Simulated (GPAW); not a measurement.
A run of GPAW 26.7.0:

The input run.py:

```python
import numpy as np
from ase import Atoms
from gpaw import PW
from gpaw.dft import DFT
from gpaw.hubbard import aoom

atoms = Atoms(['Cu', 'S'],
              cell=[[3.4355487211, 0.0, 0.0],
                    [-1.7177743606, 2.9752724684, 0.0],
                    [0.0, 0.0, 3.35292534]],
              scaled_positions=[[0.0, 0.0, 0.0],
                                [0.6666666667, 0.3333333333, 0.5]],
              pbc=True)
atoms.set_initial_magnetic_moments([1.0, 0.0])

dft = DFT(atoms,
          mode=PW(600),
          xc='LDA',
          kpts={'size': (6, 6, 6), 'gamma': True},
          occupations={'name': 'methfessel-paxton', 'order': 0, 'width': 0.05},
          setups={'Cu': ':d,10.0'},
          nbands=20,
          convergence={'density': 0.0001, 'energy': 1e-05},
          maxiter=120,
          txt='gpaw.txt')
print(f'Energy: {dft.calculate_energy():.6f} eV')
print('Forces (eV/A):')
print(dft.calculate_forces().round(4))
print('Stress (eV/A^3):', dft.calculate_stress().round(6))
print('Moments:', dft.magmoms()[1][:, 2].round(3))
dft.write_converged()
dft.write_gpw_file('gs.gpw')
for a, l in {0: 2}.items():
    setup = dft.setups[a]
    for s, D_ii in enumerate(dft.density.D_asii[a]):
        n_mm = aoom(D_ii, l, setup.l_j, setup.n_j, setup.N0_q)[0]
        print(f'atom {a} spin {s} trace {n_mm.trace():.4f} eigenvalues', *np.linalg.eigvalsh(n_mm).round(3))
        np.savetxt(f'occupation-{a}-{s}.dat', n_mm, fmt='%8.4f')
```

Potentials or basis: the program's PAW data sets (release 1.2.1) made for this functional, pw.

The run is started by

```console
$ OMP_NUM_THREADS=1 python run.py
```

Hardware: 1 thread of Intel(R) Xeon(R) Processor @ 2.50GHz (Skylake/Cascade Lake), on a shared host.

Q: How long does it take, and how much memory?

A: Wall time 40 s on 1 thread of Intel(R) Xeon(R) Processor @ 2.50GHz (Skylake/Cascade Lake), with other jobs on the host, peak memory 0.16 GiB. Counts: scf iterations 11, plane waves 1158, bands 20, k points 28.
